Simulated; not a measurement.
Level of theory: DFT PBE, scalar-relativistic, plane waves, PAW. All cells share a 420 eV cutoff and Γ-centred k meshes spaced at most about 0.3 Å⁻¹ (about 0.25 or finer for metals, 2π included). No spin polarisation.

Temperature and zero-point effects are left out.

Two forms of NbMo₃S₈ were relaxed alike.

A.

```xyz
12
Lattice="3.2323 1.8662 6.9201 -3.2323 1.8662 6.9201 0.0000 -3.7324 6.9201" Properties=species:S:1:pos:R:3 pbc="T T T"
Nb    0.0000    0.0000   10.3802
Mo    1.6162    0.9331    3.4601
Mo   -1.6162    0.9331    3.4601
Mo    0.0000   -1.8662    3.4601
S    -1.6384    0.9459    8.7969
S     0.0000   -1.8919    8.7969
S     1.6384    0.9459    8.7969
S     0.0000    0.0000   15.7442
S     1.6384   -0.9459   11.9635
S     0.0000    1.8919   11.9635
S    -1.6384   -0.9459   11.9635
S     0.0000    0.0000    5.0162
```

B.

```xyz
12
Lattice="5.7099 -3.2967 0.0000 5.7099 3.2967 0.0000 -3.8467 0.0000 6.7428" Properties=species:S:1:pos:R:3 pbc="T T T"
Nb    3.7861    0.0000    3.4094
Mo    0.7855    1.3962    3.3648
Mo   -1.6329    0.0000    3.3650
Mo    0.7855   -1.3962    3.3648
S     1.8733    0.0000    1.7588
S     4.7422   -1.6564    1.7591
S     4.7422    1.6564    1.7591
S     7.5925    0.0000    2.1074
S     5.7430    0.0000    4.8181
S     2.8075    1.6948    4.8181
S     2.8075   -1.6948    4.8181
S    -0.0206    0.0000    5.1138
```

**Question.** Which form is favoured at zero pressure, and by what margin per atom?

**Answer.** B is lower, by 63 meV/atom. The two are nearly one structure: a small distortion parts them. A has space group R-3m (No. 166), 20.9 Å³/atom and no gap on its mesh; B has space group Cm (No. 8), 21.2 Å³/atom and no gap. In A, Nb has 6 S at 2.47 Å and 6 Mo at 3.23 Å; around Mo lie 6 S at 2.43–2.44 Å, 2 Nb at 3.23 Å and 4 Mo at 3.23 Å; S on a site of symmetry m is surrounded by 2 Mo at 2.44 Å and 1 Nb at 2.47 Å; 1 more site not described. In B, Nb has 6 S at 2.41–2.53 Å and 6 Mo at 3.31 Å; Mo on a site of symmetry 1 is surrounded by 6 S at 2.38–2.53 Å, 2 Mo at 2.79 Å and 2 Nb at 3.31 Å; S on a site of symmetry m is surrounded by 2 Mo at 2.39 Å and 1 Nb at 2.53 Å; 6 more sites not described. Origin: A, invented; B, invented, then shaken at random and relaxed again. Shaken at random and relaxed again, A falls into B, 63 meV/atom lower, so it is a saddle point or a shallow minimum. The lowest form computed isn't among them: it has Nb and Mo ordered on 2H molybdenite sites, space group P-6m2 (No. 187), 21.4 Å³/atom and lies 133 meV/atom below the best shown.

No dispersion correction is applied, so the spacing and binding between layers, chains or molecules are poorly described (R-3m, Cm), and this can change margins and order among such cells. In R-3m, Cm an odd number of electrons in the primitive cell allows no gap without spin; a larger cell or a magnetic state could open one. A magnetic state wasn't ruled out in cells without spin, among them Cm. Cells without such a test can be saddle points. Some candidate types were left out of the draw beforehand, so a known form may be missing.
